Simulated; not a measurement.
## Formation energy of AuCu3-type LaPd3

Method: PBE, scalar-relativistic; no spin polarisation; PAW, 420 eV, 8×8×8 k-mesh, Gaussian smearing of 0.05 eV. The datasets are the program's generated set soft_2.

The start was a prototype's sites filled with these elements; the Crystallography Open Database holds the compound in this structure.

The structure is cubic, space group Pm-3m (No. 221). Conventional cell: a = 4.230 Å, b = 4.230 Å, c = 4.230 Å, α = 90.00°, β = 90.00°, γ = 90.00°. La (site symmetry m-3m) is surrounded by 12 Pd at 2.99 Å. Pd (site symmetry 4/mmm) is surrounded by 4 La at 2.99 Å and 8 Pd at 2.99 Å. (Neighbours are counted to 15 % beyond the shortest distance.)

The elements were computed in their standard states with the same datasets, cutoff and functional. Total energies depend on the potentials used, so only differences within one code and one set of settings carry meaning.

Energy of the relaxed cell (4 atoms, smearing extrapolated to zero): -27171.841 eV. Elements, in eV/atom: La -6250.096, Pd -6972.851.

What is the formation energy?

[-27171.841 − (1 × -6250.096 + 3 × -6972.851)] / 4 = -0.80 eV/atom, or -77 kJ per mole of atoms.

The value is for 0 K, without zero-point energy. A negative value shows stability against the elements alone, not against other compounds or structures.

The calculation's cell holds 65 valence electrons, an odd number. Without magnetic order each band takes two, so one stays part-filled and the crystal must be a metal. (Only strong correlation, outside this picture, could make a Mott insulator of it.)

Scalar-relativistic only: spin–orbit splittings of the heavy atoms' levels are missing.

Cost: the PBE single point behind this (4 atoms in its input) took 35 s (wall time) on 2 threads of Arm Neoverse N1. Command: `dft run input.yaml --threads 2 --pin off --max-ram 2662MiB --backend cpu --events-out ev --progress --plain --runs-dir out`. The host was shared with other jobs. The program was a development build.
